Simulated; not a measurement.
Level of theory: DFT PBE, scalar-relativistic, plane waves, PAW. All cells share a 420 eV cutoff and Γ-centred k meshes spaced at most about 0.3 Å⁻¹ (about 0.25 or finer for metals, 2π included). Spin is collinear.

Temperature and zero-point effects are left out.

Two relaxed structures of Mn₂I₃:

A. (parallel moments up to 4.2 μB)

```cif
data_structure
_symmetry_space_group_name_H-M 'I4/mmm'
_symmetry_Int_Tables_number 139
_cell_length_a 6.0066
_cell_length_b 6.0066
_cell_length_c 10.7521
_cell_angle_alpha 90.000
_cell_angle_beta 90.000
_cell_angle_gamma 90.000
_cell_volume 387.93
loop_
_atom_site_label
_atom_site_type_symbol
_atom_site_symmetry_multiplicity
_atom_site_Wyckoff_symbol
_atom_site_fract_x
_atom_site_fract_y
_atom_site_fract_z
_atom_site_occupancy
Mn1 Mn 4 c 0.00000 0.50000 0.00000 1
I1 I 4 d 0.00000 0.50000 0.25000 1
I2 I 2 b 0.50000 0.50000 0.00000 1
```

B. (parallel moments up to 4.2 μB)

```cif
data_structure
_symmetry_space_group_name_H-M 'P-3m1'
_symmetry_Int_Tables_number 164
_cell_length_a 4.1771
_cell_length_b 4.1771
_cell_length_c 11.0569
_cell_angle_alpha 90.000
_cell_angle_beta 90.000
_cell_angle_gamma 120.000
_cell_volume 167.08
loop_
_atom_site_label
_atom_site_type_symbol
_atom_site_symmetry_multiplicity
_atom_site_Wyckoff_symbol
_atom_site_fract_x
_atom_site_fract_y
_atom_site_fract_z
_atom_site_occupancy
Mn1 Mn 2 d 0.33333 0.66667 0.16670 1
I1 I 1 a 0.00000 0.00000 0.00000 1
I2 I 2 d 0.33333 0.66667 0.69895 1
```

Question: Which would you expect to be lower, and how large is the difference?

Answer: B is lower, by 286 meV/atom. A has space group I4/mmm (No. 139), 38.8 Å³/atom and no gap on its mesh; B has space group P-3m1 (No. 164), 33.4 Å³/atom and no gap. Counting I atoms around Mn (those within 1.25 times the shortest such distance or 1.15 times the sum of covalent radii, 1.27 where that leaves under three; a plus sign parts nearer from farther groups), A has Mn 2+2 and B has Mn 6. Both come from invented guesses.

No dispersion correction is applied, so the spacing and binding between layers, chains or molecules are poorly described (P-3m1), and this can change margins and order among such cells. Spin–orbit coupling, which can matter for I, is left out. No Hubbard U is applied to the 3d shell of Mn. The magnetic state reached may not be the lowest. Cells relaxed within their symmetry can be saddle points. Some candidate types were left out of the draw beforehand, so a known form may be missing.
